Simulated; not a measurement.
Method: DFT PBE, scalar-relativistic, plane waves, PAW. Settings: cutoff 420 eV, Γ-centred meshes spaced at most about 0.3 Å⁻¹, and about 0.25 Å⁻¹ or finer for metals (2π included), Gaussian smearing. No spin polarisation.

Each guess is relaxed in cell and atoms at zero pressure, on a coarse mesh first where it starts far from rest and then on a converged one. The steps can't lower the symmetry of the start, but it can rise. Energies are static (0 K, no zero-point motion).

Two unrelaxed guesses for Ga₂BAs₃:

Guess 1.

```yaml
crystal:
  lattice:
    - [6.08328, 0.00000, 0.00000]
    - [-3.04164, 5.26828, 0.00000]
    - [0.00000, 0.00000, 3.68467]
  atoms:
    - { symbol: Ga, position: [0.33333, 0.66667, 0.50000] }
    - { symbol: Ga, position: [0.66667, 0.33333, 0.50000] }
    - { symbol: B, position: [0.00000, 0.00000, 0.50000] }
    - { symbol: As, position: [0.50000, 0.00000, 0.50000] }
    - { symbol: As, position: [0.00000, 0.50000, 0.50000] }
    - { symbol: As, position: [0.50000, 0.50000, 0.50000] }
```

Guess 2.

```yaml
crystal:
  lattice:
    - [5.52463, 0.00000, 0.00000]
    - [-2.76232, 4.78447, 0.00000]
    - [0.00000, 0.00000, 8.83718]
  atoms:
    - { symbol: Ga, position: [0.33333, 0.66667, 0.06250] }
    - { symbol: Ga, position: [0.66667, 0.33333, 0.56250] }
    - { symbol: Ga, position: [0.33333, 0.66667, 0.43750] }
    - { symbol: Ga, position: [0.66667, 0.33333, 0.93750] }
    - { symbol: B, position: [0.00000, 0.00000, 0.00000] }
    - { symbol: B, position: [0.00000, 0.00000, 0.50000] }
    - { symbol: As, position: [0.16667, 0.33334, 0.25000] }
    - { symbol: As, position: [0.83333, 0.16667, 0.75000] }
    - { symbol: As, position: [0.66666, 0.83333, 0.25000] }
    - { symbol: As, position: [0.83333, 0.66666, 0.75000] }
    - { symbol: As, position: [0.16667, 0.83333, 0.25000] }
    - { symbol: As, position: [0.33334, 0.16667, 0.75000] }
```

Task: Do they relax into the same structure? If not, which is lower?

Result: No. Guess 2 ends lower, by 0.62 eV/atom. Guess 1: P6/mmm at 19.7 Å³/atom → P6/mmm at 28.8 Å³/atom; Guess 2: P6_3/mmc at 19.5 Å³/atom → P6_3/mmc at 18.6 Å³/atom. Counting As atoms around B and Ga (those within 1.25 times the shortest such distance or 1.15 times the sum of covalent radii; a plus sign parts nearer from farther groups; the shortest distance is added where it is long for a bond), the end of guess 1 has Ga 3, B 6+12 from 4.4 Å and the end of guess 2 has Ga 3+6, B 6. The end of guess 1 holds As–As chains (shortest 2.59 Å); in the end of guess 2 the shortest As–As distance is 2.81 Å, near bonding range too. End of guess 1. Conventional cell: a = 8.777 Å, c = 2.591 Å. Ga has 3 As at 2.53 Å and 2 Ga at 2.59 Å; B is surrounded by 2 B at 2.59 Å (long contacts); around As lie 2 Ga at 2.53 Å and 2 As at 2.59 Å. End of guess 2. Conventional cell: a = 6.408 Å, c = 6.270 Å. Ga is surrounded by 1 Ga at 2.58 Å, 3 As at 2.78 Å and 6 As at 3.46 Å; around B lie 6 As at 2.26 Å; around As lie 2 B at 2.26 Å, 2 Ga at 2.78 Å and 2 As at 2.81 Å.

Ends held by symmetry can be saddle points. Neither end is the lowest form computed: that has Ga and B ordered on zinc blende sites, space group I-4m2 (No. 119) and lies 0.55 eV/atom below the better end. Even the lowest of the cells shown lies +0.48 eV/atom against the elements. Some types were kept out of the candidates beforehand, so the set may lack a known form.
